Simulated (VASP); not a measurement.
# Settings for CdSe: band structure

CdSe, P6_3mc (no. 186), 4 atoms in the cell. LAK; PAW potentials Cd, Se (PBE set). VASP 6.6.1.

Wanted: band energies at the path's corners within 0.1 eV; smallest gap over path and mesh within 0.05 eV.

What the run is for: bands; Route: KPOINTS_OPT.

Caution: the series after EDIFF ran at its loose choice, so their scatter is partly unfinished convergence.

Band energies at the path's corners: the two highest filled and two next bands alone, counted from the valence top.

POSCAR:
```
CdSe
1.0
    4.3000000000      0.0000000000      0.0000000000
   -2.1500000000      3.7239092363      0.0000000000
    0.0000000000      0.0000000000      7.0200000000
Cd Se
2 2
Direct
    0.6666666667      0.3333333333      0.5000000000
    0.3333333333      0.6666666667      0.0000000000
    0.6666666667      0.3333333333      0.8850000000
    0.3333333333      0.6666666667      0.3850000000
```

The series start from Plane-wave cutoff (eV): 320; k-point mesh: 5 × 5 × 3; Electronic threshold (eV): 1e-6; Precision mode (PREC): Accurate; Bands in all (NBANDS): 32; Aspherical gradient terms in the spheres (LASPH): yes. Each series keeps the choices made before it, and each single choice may use up half of a tolerance.

## Plane-wave cutoff (eV)

| Plane-wave cutoff (eV) | Band energies at the path's corners, largest deviation (eV) | Smallest gap over path and mesh (eV) |
|---|---|---|
| 220 | 0.01 | 1.534 |
| 280 | 0.01 | 1.534 |
| 320 | 0.01 | 1.535 |
| 360 | 0.01 | 1.538 |
| 440 | 0.00 | 1.543 |
| 550 (reference) | 0.00 | 1.543 |

Chosen: 220, the loosest value from which every tighter one stays within half of the tolerance.

## k-point mesh

| k-point mesh | Band energies at the path's corners, largest deviation (eV) | Smallest gap over path and mesh (eV) |
|---|---|---|
| 2 × 2 × 1 | 0.17 | 1.433 |
| 3 × 3 × 2 | 0.05 | 1.510 |
| 4 × 4 × 2 | 0.01 | 1.529 |
| 5 × 5 × 3 | 0.00 | 1.534 |
| 6 × 6 × 3 | 0.00 | 1.535 |
| 8 × 8 × 4 (reference) | 0.00 | 1.536 |

Chosen: 4 × 4 × 2.

## Electronic threshold (eV)

| Electronic threshold (eV) | Band energies at the path's corners, largest deviation (eV) | Smallest gap over path and mesh (eV) |
|---|---|---|
| 0.001 | 0.01 | 1.516 |
| 0.0001 | 0.00 | 1.518 |
| 1e-5 | 0.00 | 1.529 |
| 1e-6 | 0.00 | 1.529 |
| 1e-7 (reference) | 0.00 | 1.529 |

Chosen: 0.001.

## Precision mode (PREC)

| Precision mode (PREC) | Band energies at the path's corners, largest deviation (eV) | Smallest gap over path and mesh (eV) |
|---|---|---|
| SingleN | 0.10 | 1.424 |
| Normal | 0.01 | 1.529 |
| Accurate (reference) | 0.00 | 1.516 |

Chosen: Normal.

## Bands in all (NBANDS)

| Bands in all (NBANDS) | Band energies at the path's corners, largest deviation (eV) | Smallest gap over path and mesh (eV) | Time (s) |
|---|---|---|---|
| 20 | 0.00 | 1.528 | 25 |
| 21 | 0.01 | 1.523 | 25 |
| 22 | 0.01 | 1.532 | 32 |
| 24 | 0.02 | 1.528 | 31 |
| 32 | 0.01 | 1.529 | 30 |
| 42 (reference) | 0.00 | 1.533 | 35 |

Chosen: 20.

## Aspherical gradient terms in the spheres (LASPH)

| Aspherical gradient terms in the spheres (LASPH) | Band energies at the path's corners, largest deviation (eV) | Smallest gap over path and mesh (eV) | Time (s) |
|---|---|---|---|
| no | 0.02 | 1.523 | 11 |
| yes (reference) | 0.00 | 1.528 | 25 |

Chosen: no.

## All choices together

| Input | Band energies at the path's corners, largest deviation (eV) | Smallest gap over path and mesh (eV) |
|---|---|---|
| the program's defaults (naive) | 0.04 | 1.527 |
| chosen settings | 0.03 | 1.523 |
| reference settings throughout | 0.00 | 1.546 |

The tolerance is met.

## The input

INCAR:
```
  METAGGA = LAK
  ISMEAR = 0
  SIGMA = 0.03
  LWAVE = F
  LCHARG = F
  NBANDS = 20
  PREC = Normal
  LASPH = F
  LREAL = F
  ALGO = Normal
  EDIFF = 0.001
  NELM = 120
  GGA_COMPAT = F
  ENCUT = 220
  EFERMI = MIDGAP
  LMIXTAU = T
```

KPOINTS:
```
Automatic mesh
0
Gamma
  4 4 2
  0 0 0
```

KPOINTS_OPT:
```
path GMKGALHA,LM,KH
5
line-mode
reciprocal
 0.0000000000  0.0000000000  0.0000000000  G
 0.5000000000  0.0000000000  0.0000000000  M

 0.5000000000  0.0000000000  0.0000000000  M
 0.3333333333  0.3333333333  0.0000000000  K

 0.3333333333  0.3333333333  0.0000000000  K
 0.0000000000  0.0000000000  0.0000000000  G

 0.0000000000  0.0000000000  0.0000000000  G
 0.0000000000  0.0000000000  0.5000000000  A

 0.0000000000  0.0000000000  0.5000000000  A
 0.5000000000  0.0000000000  0.5000000000  L

 0.5000000000  0.0000000000  0.5000000000  L
 0.3333333333  0.3333333333  0.5000000000  H

 0.3333333333  0.3333333333  0.5000000000  H
 0.0000000000  0.0000000000  0.5000000000  A

 0.5000000000  0.0000000000  0.5000000000  L
 0.5000000000  0.0000000000  0.0000000000  M

 0.3333333333  0.3333333333  0.0000000000  K
 0.3333333333  0.3333333333  0.5000000000  H
```

Commands:
```
cat potpaw_PBE.64/Cd/POTCAR potpaw_PBE.64/Se/POTCAR > POTCAR
mpirun -np 1 vasp_std > vasp.out
```

The naive input happens to agree within the tolerance here, in 45 s.

Limits: 5 points a segment give these numbers, but are too few to draw the bands.

The chosen input took VASP 6.6.1 11 s on 1 core (Intel Xeon 6975P-C (Granite Rapids)), a shared host.

## An input that fails: mixing far too strong

VASP's message: ERROR FEXCP: supplied Exchange-correletion table is too small, maximal index : 3926.

Changes against the starting input:
```
- NELM = 120
+ NELM = 68
+ IMIX = 1
+ AMIX = 2.5
+ BMIX = 0.0001
```
